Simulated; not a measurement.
The elements of this relaxed trial crystal are hidden behind letters.

```
lattice vectors (Å)
   6.8807    0.0000    0.0000
  -3.4404    5.9589    0.0000
   0.0000    0.0000    4.4708
fractional positions
X 0.8812 0.3557 0.2500
X 0.3557 0.8812 0.7500
X 0.5254 0.6443 0.7500
X 0.1188 0.4746 0.7500
X 0.6443 0.5254 0.2500
X 0.4746 0.1188 0.2500
Z 0.0000 0.3392 0.0000
Z 0.0000 0.3392 0.5000
Z 0.8651 0.5534 0.2500
Z 0.6883 0.1349 0.2500
Z 0.5534 0.8651 0.7500
Z 0.1349 0.6883 0.7500
Z 0.3392 0.0000 0.5000
Z 0.3392 0.0000 0.0000
Z 0.3117 0.4466 0.7500
Z 0.6608 0.6608 0.5000
Z 0.6608 0.6608 0.0000
Z 0.4466 0.3117 0.2500
```

Level of theory: DFT PBE, scalar-relativistic, plane waves, PAW. Cutoff 420 eV, Γ-centred 6×6×6 mesh (18-atom cell), Gaussian smearing of 0.02 eV, no spin polarisation.

* Space group: P-62c (No. 190)
* Conventional cell: a = 6.881 Å, c = 4.471 Å
* Volume per atom: 10.18 Å³
* Density: 0.60 g/cm³
* Energy over the elements: −0.049 eV/atom
* Gap on the 6×6×6 mesh of the 18-atom cell: 5.51 eV

Energies are uncorrected and count from the elements' standard states at the same level.

Problem. X is an s-block element of period 2 and Z is an s-block element of period 1. Which elements are they?

Solution. X = Be, Z = H, so the formula is BeH2. Density times volume gives a mean mass of 0.60 × 10.18/1.6605 = 3.7 u per atom, and this set has 3.7 u. Among the elements that the hints allow, only these give it. Be is surrounded by 4 H at 1.42–1.43 Å; around H on a site of symmetry 2 lie 2 Be at 1.42 Å; H on a site of symmetry m is surrounded by 2 Be at 1.42–1.43 Å.

Kohn–Sham gaps at this level usually fall short of measured ones. A later test with randomly moved atoms led to a structure 15 meV/atom lower, so this end is a saddle point or a shallow minimum.

Wall time of the runs with 18 atoms in the input, where recorded: PBE single point, 3.1 s; PBE cell relaxation (2 runs), 31 to 51 s each. They ran on one thread of Arm Neoverse V2. Launch command: `dft run input.yaml --threads 1 --pin off --max-ram 2560MiB --backend cpu --events-out ev --progress --plain --runs-dir out`. Each time covers all that its run computed. The hosts were shared with other jobs. The program was a development build.
